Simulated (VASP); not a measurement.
# CNH₅: convergence, nudged elastic band

CNH₅, molecule in box, 7 atoms in the cell. PBE, nudged elastic band; PAW potentials C, N, H (PBE set). VASP 6.6.1.

Wanted: barrier within 0.02 eV.

Path: methyl rotation in H3CNH2.

The series start from Force threshold EDIFFG (eV/Å): -0.05; Optimiser of the band: quasi-Newton, POTIM 0.3; Spring constant SPRING: -5; First guess of the path: IDPP; Moving images: 3. Each series keeps the choices made before it, and each single choice may use up half of a tolerance. Times cover all steps of a run.

## Force threshold EDIFFG (eV/Å)

| Force threshold EDIFFG (eV/Å) | Barrier (eV) | Time (s) |
|---|---|---|
| -0.3 | 0.088 | 137 |
| -0.1 | 0.082 | 157 |
| -0.05 | 0.080 | 452 |
| -0.02 (reference) | 0.080 | 579 |

Chosen: -0.3, the loosest value from which every tighter one stays within half of the tolerance.

## Optimiser of the band

| Optimiser of the band | Barrier (eV) | Time (s) |
|---|---|---|
| quasi-Newton, POTIM 0.3 | 0.088 | 137 |
| quasi-Newton, POTIM 0.5 | 0.084 | 149 |
| quasi-Newton, POTIM 0.3, 2 steps kept | 0.088 | 136 |
| velocity quench, POTIM 0.1 | 0.087 | 147 |
| damped dynamics, POTIM 0.2, SMASS 0.8 | 0.081 | 189 |
| damped dynamics, POTIM 0.1, SMASS 2 (steepest descent) | 0.092 | 162 |

Chosen: quasi-Newton, POTIM 0.3; no other choice that stays within half of the tolerance saves 30 % of the time.

## Spring constant SPRING

| Spring constant SPRING | Barrier (eV) | Time (s) |
|---|---|---|
| -5 | 0.088 | 137 |
| -1 | 0.088 | 138 |
| -15 | 0.088 | 135 |
| 0 | 0.088 | 136 |

Chosen: -5.

## First guess of the path

| First guess of the path | Barrier (eV) | Time (s) |
|---|---|---|
| IDPP | 0.088 | 137 |
| linear | 0.084 | 165 |
| linear, without the guessed midpoint | no result | 2849 |

Chosen: IDPP.

## Moving images

| Moving images | Barrier (eV) |
|---|---|
| 1 | 0.086 |
| 3 | 0.088 |
| 5 | 0.085 |
| 7 (reference) | 0.084 |

Chosen: 1.

## All choices together

| Input | Barrier (eV) |
|---|---|
| conjugate gradient (naive) | 0.080 |
| chosen settings | 0.086 |
| reference settings throughout | 0.080 |

The tolerance is met.

## The input

INCAR.step1:
```
SYSTEM = H5CN
  PREC = Normal
  ENCUT = 400
  EDIFF = 1E-6
  ISMEAR = 0
  SIGMA = 0.01
  ISYM = 0
  LREAL = .FALSE.
  LASPH = .TRUE.
  NELM = 100
  ALGO = Normal
  LWAVE = .FALSE.
  LCHARG = .FALSE.
  IBRION = 2
  NSW = 100
  ISIF = 2
  EDIFFG = -0.02
  POTIM = 0.5
```

INCAR.step3, as INCAR.step1 but for:
```
- IBRION = 2
- NSW = 100
- ISIF = 2
- EDIFFG = -0.02
- POTIM = 0.5
+ IBRION = 1
+ POTIM = 0.3
+ NSW = 200
+ EDIFFG = -0.3
+ SPRING = -5
+ IMAGES = 1
```

KPOINTS:
```
k-points
0
Gamma
  1 1 1
```

00/POSCAR:
```
H5CN
1.0
    9.0000000000      0.0000000000      0.0000000000
    0.0000000000      9.5000000000      0.0000000000
    0.0000000000      0.0000000000      9.0000000000
C N H
1 1 5
Direct
    0.4986380691      0.5702788954      0.5009577997
    0.4977717608      0.4158148866      0.5009583033
    0.3877895250      0.6208965084      0.5009555478
    0.4418490606      0.3787039445      0.5917932806
    0.4418514337      0.3787009129      0.4101338172
    0.5593944397      0.6081693318      0.5991151418
    0.5593908222      0.6081649414      0.4027939849
```

01/POSCAR:
```
H5CN
1.0
    9.0000000000      0.0000000000      0.0000000000
    0.0000000000      9.5000000000      0.0000000000
    0.0000000000      0.0000000000      9.0000000000
C N H
1 1 5
Direct
    0.4992969603      0.5701097368      0.5021759683
    0.4992969603      0.4160004737      0.5021759683
    0.4441041270      0.6197697368      0.5977727599
    0.4426395159      0.3802302632      0.5924393017
    0.4426395159      0.3802302632      0.4119126350
    0.6140965261      0.6071944737      0.4990417321
    0.4446115056      0.6071944737      0.4011895099
```

02/POSCAR:
```
H5CN
1.0
    9.0000000000      0.0000000000      0.0000000000
    0.0000000000      9.5000000000      0.0000000000
    0.0000000000      0.0000000000      9.0000000000
C N H
1 1 5
Direct
    0.4963833893      0.5707464217      0.4999456886
    0.5012428696      0.4164501598      0.5030560927
    0.5557769793      0.6123038036      0.5973019468
    0.4461340482      0.3790084966      0.5942262666
    0.4477197397      0.3758870691      0.4124216630
    0.5556098176      0.6085695662      0.4008329030
    0.3838182673      0.6177639041      0.4989233145
```

POSCAR.step1:
```
H5CN
1.0
    9.0000000000      0.0000000000      0.0000000000
    0.0000000000      9.5000000000      0.0000000000
    0.0000000000      0.0000000000      9.0000000000
C N H
1 1 5
Direct
    0.4985939206      0.5701097368      0.5009582679
    0.4985939206      0.4160004737      0.5009582679
    0.3882082540      0.6197697368      0.5009582679
    0.4419364762      0.3802302632      0.5912216012
    0.4419364762      0.3802302632      0.4106949346
    0.5587080317      0.6071944737      0.5988104901
    0.5587080317      0.6071944737      0.4031060457
```

POSCAR.step2:
```
H5CN
1.0
    9.0000000000      0.0000000000      0.0000000000
    0.0000000000      9.5000000000      0.0000000000
    0.0000000000      0.0000000000      9.0000000000
C N H
1 1 5
Direct
    0.5007030397      0.5701097368      0.5021759683
    0.5007030397      0.4160004737      0.5021759683
    0.5558958730      0.6197697368      0.5977727599
    0.4440455952      0.3802302632      0.5924393017
    0.4440455952      0.3802302632      0.4119126350
    0.5553884944      0.6071944737      0.4011895099
    0.3859034739      0.6071944737      0.4990417321
```

Commands (each step's output is kept before the next begins):
```
cat potpaw_PBE.64/C/POTCAR potpaw_PBE.64/N/POTCAR potpaw_PBE.64/H/POTCAR > POTCAR
cp INCAR.step1 INCAR
cp POSCAR.step1 POSCAR
mpirun -np 2 vasp_gam > vasp.out
cp POSCAR.step2 POSCAR
mpirun -np 2 vasp_gam > vasp.out
# 00 and 02 hold the relaxed ends, the second shifted as a whole so that the mean position stays; the images between are interpolated (pair-distance (IDPP), through a guessed midpoint)
cp INCAR.step3 INCAR
mpirun -np 1 vasp_gam > vasp.out
```

The naive input happens to agree within the tolerance here, in 455 s.

Limits: a single image in the middle can't show two humps with a dip between them, and says nothing of the springs.

The chosen input took VASP 6.6.1 124 s on 2 cores (Intel Xeon 6975P-C (Granite Rapids)), a shared host.
